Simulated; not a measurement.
## Ga2Cu: rattling a relaxed structure

The structure comes from a generated guess, relaxed at this level; another structure or a mixture of phases may lie lower.

Level of theory: DFT PBE, scalar-relativistic, plane waves, PAW. Plane waves to 420 eV, a k mesh through Γ of 12×12×6 on the computed 3-atom cell and Gaussian smearing (0.10 eV); no spin polarisation.

The cell below (3 atoms, space group P4/mmm (No. 123)) is relaxed within its symmetry.

```yaml
crystal:
  lattice:
    - [2.86181, 0.00000, 0.00000]
    - [0.00000, 2.86181, 0.00000]
    - [0.00000, 0.00000, 5.82935]
  atoms:
    - { symbol: Ga, position: [0.50000, 0.50000, 0.78278] }
    - { symbol: Ga, position: [0.50000, 0.50000, 0.21722] }
    - { symbol: Cu, position: [0.00000, 0.00000, 0.50000] }
```

For the test a repeat of it with 6 atoms (edges 2.86, 5.72, 5.83 Å) was strained at random (σ = 1.5 % a component), the atoms were moved at random (σ = 0.05 Å), and all was relaxed again on a coarse 8×4×4 mesh (in the run’s order of axes) with 0.20 eV smearing, with no symmetry imposed.

Q: What happens?

A: It returns, within 1 meV/atom of the unmoved cell on that mesh and with the same symmetry when read at 0.1 Å. So it is stable against the distortions that fit this cell and that this random move excites. Modes that don't fit the cell aren't tested.

Wall-clock times, where recorded: PBE single point (6 atoms), 14 s; PBE cell relaxation (2 runs, 3 to 6 atoms), 49 s to 3.5 min each. They ran on one thread of Arm Neoverse V1. Launch command: `dft run input.yaml --threads 1 --pin off --max-ram 2560MiB --backend cpu --events-out ev --progress --plain --runs-dir out`. This isn't a like-for-like benchmark. The hosts were shared with other jobs. The program was a development build.
